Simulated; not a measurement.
Elements on the sites of an ideal fcc lattice, at a guessed lattice constant:

```yaml
crystal:
  lattice:
    - [-3.85524, -3.85524, 0.00000]
    - [0.00000, 3.85524, 3.85524]
    - [-3.85524, 3.85524, -3.85524]
  atoms:
    - { symbol: Ru, position: [0.00000, 0.00000, 0.00000] }
    - { symbol: Ru, position: [0.33333, 0.16667, 0.66667] }
    - { symbol: Ru, position: [0.00000, 0.50000, 0.00000] }
    - { symbol: Ru, position: [0.66667, 0.83333, 0.33333] }
    - { symbol: Rh, position: [0.66667, 0.33333, 0.33333] }
    - { symbol: Pd, position: [0.33333, 0.66667, 0.66667] }
    - { symbol: Pd, position: [0.16667, 0.83333, 0.33333] }
    - { symbol: Os, position: [0.16667, 0.33333, 0.33333] }
    - { symbol: Os, position: [0.83333, 0.66667, 0.66667] }
    - { symbol: Ir, position: [0.50000, 0.00000, 0.00000] }
    - { symbol: Ir, position: [0.83333, 0.16667, 0.66667] }
    - { symbol: Ir, position: [0.50000, 0.50000, 0.00000] }
```

Cell and atoms were relaxed without symmetry on coarser meshes and computed once more. These are results of an electronic-structure code, DFT r2SCAN, scalar-relativistic, plane waves, PAW, not measurements.

Plane waves to 500 eV, a k mesh through Γ of 7×7×5 on the computed 12-atom cell and Gaussian smearing (0.10 eV); no spin polarisation.

The relaxation ran on 3×3×2 (shifted) k points with a smearing of 0.1 eV, from sites shaken by 0.02 Å.

Q: What does the relaxation give?

A: A volume of 14.04 Å³/atom and no gap on the mesh. It lies 0.15 eV/atom above the elements' standard states (static lattices, no corrections for gases). The atoms leave their sites by 0.05 Å (root mean square) and 0.10 Å at most, and the cell stretches by up to 0.8 % at fixed volume.

```
Ru Rh Pd Os Ir
1.0
    -3.82824   -3.86669   -0.01044
     0.01164    3.86548    3.82375
    -3.80775    3.83576   -3.80567
Ru Rh Pd Os Ir
4 1 2 2 3
Direct
  0.99218 0.00021 0.99652
  0.32380 0.17352 0.65922
  0.99717 0.49347 0.00003
  0.66653 0.83653 0.32474
  0.66231 0.32924 0.33106
  0.33569 0.67093 0.66863
  0.16156 0.82642 0.33163
  0.17313 0.32470 0.33657
  0.83295 0.65773 0.67959
  0.50010 0.00235 0.99956
  0.83782 0.17369 0.66650
  0.50203 0.49793 0.00353
```

The final mesh leaves forces up to 0.86 eV/Å and stresses up to 1.2 GPa: the relaxation ran on a coarser mesh, so the cell's shape, its bonds and its energy belong partly to that mesh.

Spin-orbit coupling is left out, which matters for the bands of heavy elements. Spin polarisation was left out, and a magnetic state may lie lower.

Cost: 2 runs of about 22 core-minutes in all (earlier runs that led there not counted), on Arm Neoverse V2 (shared hosts).